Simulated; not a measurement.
## How far is this ZnCd₃S₄ from the hull?

Theory: DFT PBE, scalar-relativistic, plane waves, PAW. Settings: cutoff 420 eV, Γ-centred meshes spaced at most about 0.3 Å⁻¹ (2π included), Gaussian smearing. No spin polarisation.

The zero of energy is the elements' standard structures at the same level; no fitted shifts are applied.

All energies are static (0 K, no zero-point motion). The reference form of S is held partly by dispersion forces, which this level lacks.

The competitors are the elements and 9 reference phases of this chemical system (from databases or known types, among them Cd2S, CdS, CdS2, Zn3Cd, Zn3CdS4, ZnCd3S4, ZnCdS2, ZnS), relaxed at the same level; other known phases may be missing.

The candidate was reached from: Zn and Cd ordered on wurtzite sites.

```yaml
crystal:
  lattice:
    - [4.10001, 0.00000, 0.00000]
    - [-2.05000, 3.55071, 0.00000]
    - [0.00000, 0.00000, 13.48399]
  atoms:
    - { symbol: Zn, position: [0.33333, 0.66667, 0.50240] }
    - { symbol: Cd, position: [0.33333, 0.66667, 0.00345] }
    - { symbol: Cd, position: [0.66667, 0.33333, 0.26199] }
    - { symbol: Cd, position: [0.66667, 0.33333, 0.74513] }
    - { symbol: S, position: [0.33333, 0.66667, 0.19298] }
    - { symbol: S, position: [0.33333, 0.66667, 0.67710] }
    - { symbol: S, position: [0.66667, 0.33333, 0.45225] }
    - { symbol: S, position: [0.66667, 0.33333, 0.93470] }
```

Question: Where does it stand against these competitors?

Answer: Not stable. Its formation energy is -0.676 eV/atom. The lowest competing mixture at this composition is this:

```
phase       space group  source  share of atoms  ΔE_f (eV/atom)
  CdS  P6_3mc (No. 186)     COD          0.7500          -0.660
  ZnS   F-43m (No. 216)     COD          0.2500          -0.822
```

The mixture lies at -0.701 eV/atom, and the candidate lies 25 meV/atom above it (24 meV/atom from unrounded values). The candidate matches no cell in the subsets of the Crystallography Open Database and the Materials Project at hand. Such a margin is small enough for a metastable phase. Whether it is a true minimum wasn't tested by phonons.
